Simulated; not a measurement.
LaSb in the rocksalt structure

Computed with an electronic-structure code (plane waves, PAW, 420 eV cutoff): PBE, scalar-relativistic, no spin polarisation, 7×7×7 k-mesh, Gaussian smearing of 0.05 eV. The datasets are the program's generated set soft_2.

```cif
data_structure
_symmetry_space_group_name_H-M 'P 1'
_symmetry_Int_Tables_number 1
_cell_length_a 9.2617
_cell_length_b 4.6309
_cell_length_c 4.6309
_cell_angle_alpha 60.000
_cell_angle_beta 60.000
_cell_angle_gamma 60.000
_cell_volume 140.44
loop_
_atom_site_label
_atom_site_type_symbol
_atom_site_fract_x
_atom_site_fract_y
_atom_site_fract_z
_atom_site_occupancy
La1 La 0.25000 0.50000 0.50000 1
Sb1 Sb 0.00000 0.00000 0.00000 1
La2 La 0.75000 0.50000 0.50000 1
Sb2 Sb 0.50000 0.00000 0.00000 1
```

The start was a prototype's sites filled with these elements; the Crystallography Open Database holds the compound in this structure.

The cell above (space group Fm-3m at a tolerance of 0.05 Å) comes from a relaxation within its symmetry on a finer mesh. All atoms were then moved at random (spread 0.15 Å) and the cell was relaxed without symmetry.

Q: What does it relax into?

A: It returns: the energy ends within 0.1 meV/atom of the undisturbed cell and space group Fm-3m is found again (tolerance 0.05 Å). The test covers only distortions that fit this cell.

Spin–orbit coupling, which matters for such heavy elements, is left out. The k-mesh is coarse, so small energy differences aren't converged.

Wall times with 4 atoms in the input, where recorded: PBE single point, 6.1 s; PBE cell relaxation, 3.9 min. They ran on 2 threads of Arm Neoverse V2. Launch command: `dft run input.yaml --threads 2 --pin off --max-ram 2662MiB --backend cpu --events-out ev --progress --plain --runs-dir out`. Each time covers all that its run computed. The hosts were shared with other jobs. The program was a development build.
